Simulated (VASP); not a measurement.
# FeNi₃: energy at fixed spin moment

FeNi₃, Fm-3m (no. 225), 4 atoms in the cell. PBE, fixed spin moment; PAW potentials Ni, Fe (PBE set).

Volume against the source cell: 1.

## Input

INCAR.step1:
```
  PREC = Accurate
  ENCUT = 450
  EDIFF = 1E-7
  NELM = 200
  ALGO = Normal
  ISMEAR = 1
  SIGMA = 0.1
  LREAL = False
  LASPH = True
  LMAXMIX = 4
  LORBIT = 11
  LWAVE = False
  LCHARG = False
  GGA = PE
  ISPIN = 2
  ISIF = 2
  NUPDOWN = 0.0
  MAGMOM = 0 0 0 0
```

INCAR.step2, as INCAR.step1 but for:
```
- NUPDOWN = 0.0
- MAGMOM = 0 0 0 0
+ NUPDOWN = 0.86
+ MAGMOM = 0.2156 0.2156 0.2156 0.2156
```

INCAR.step3 to INCAR.step9 change the same tags again: MAGMOM = 0.4312 0.4312 0.4312 0.4312, 0.6469 0.6469 0.6469 0.6469, 0.8625 0.8625 0.8625 0.8625, 1.0781 1.0781 1.0781 1.0781, 1.2938 1.2938 1.2938 1.2938, 1.5094 1.5094 1.5094 1.5094, 1.725 1.725 1.725 1.725; NUPDOWN = 1.72, 2.59, 3.45, 4.31, 5.18, 6.04, 6.9.

INCAR.step10, as INCAR.step9 but for:
```
- NUPDOWN = 6.9
```

KPOINTS:
```
k-points
0
Gamma
  13 13 13
```

POSCAR:
```
FeNi3
1.0
    0.0000000000      2.7903698700      2.7903698700
    2.7903698700      0.0000000000      2.7903698700
    2.7903698700      2.7903698700      0.0000000000
Ni Fe
3 1
Direct
    0.5000000000      0.5000000000      0.5000000000
    0.2500000000      0.2500000000      0.2500000000
    0.7500000000      0.7500000000      0.7500000000
    0.0000000000      0.0000000000      0.0000000000
```

Commands (each step's output is kept before the next begins):
```
cat potpaw_PBE.64/Ni/POTCAR potpaw_PBE.64/Fe/POTCAR > POTCAR
cp INCAR.step1 INCAR
mpirun -np 4 vasp_std > vasp.out
rm WAVECAR CHG
cp INCAR.step2 INCAR
mpirun -np 4 vasp_std > vasp.out
rm WAVECAR CHG
cp INCAR.step3 INCAR
mpirun -np 4 vasp_std > vasp.out
rm WAVECAR CHG
cp INCAR.step4 INCAR
mpirun -np 4 vasp_std > vasp.out
rm WAVECAR CHG
cp INCAR.step5 INCAR
mpirun -np 4 vasp_std > vasp.out
rm WAVECAR CHG
cp INCAR.step6 INCAR
mpirun -np 4 vasp_std > vasp.out
rm WAVECAR CHG
cp INCAR.step7 INCAR
mpirun -np 4 vasp_std > vasp.out
rm WAVECAR CHG
cp INCAR.step8 INCAR
mpirun -np 4 vasp_std > vasp.out
rm WAVECAR CHG
cp INCAR.step9 INCAR
mpirun -np 4 vasp_std > vasp.out
rm WAVECAR CHG
cp INCAR.step10 INCAR
mpirun -np 4 vasp_std > vasp.out
```

## Result

- Moment at the minimum, by a parabola in the squared moment through the lowest point and its neighbours (muB per cell): 4.32
- Energy there by the same parabola, against the smallest moment (meV/atom): -243.6
- Moment left free (muB per cell): 4.42
- Energy at the first moment above zero (meV/atom): -94.1

Energy at fixed total moment:

| Moment (muB per cell) | Energy (meV/atom) | Pressure (GPa) |
|---|---|---|
| 0.00 | 0.0 | -1.2 |
| 0.86 | -94.1 | 3.2 |
| 1.72 | -143.6 | 3.8 |
| 2.59 | -188.6 | 4.2 |
| 3.45 | -224.2 | 5.0 |
| 4.31 | -243.6 | 6.0 |
| 5.18 | -214.8 | 8.2 |
| 6.04 | -111.9 | 11.8 |
| 6.90 | 64.1 | 16.3 |

Limits: Only the total moment is fixed, so points can lie on different arrangements of the site moments.

VASP 6.6.1 took 340 s on 4 cores (Intel Xeon 6975P-C (Granite Rapids)), a shared host.
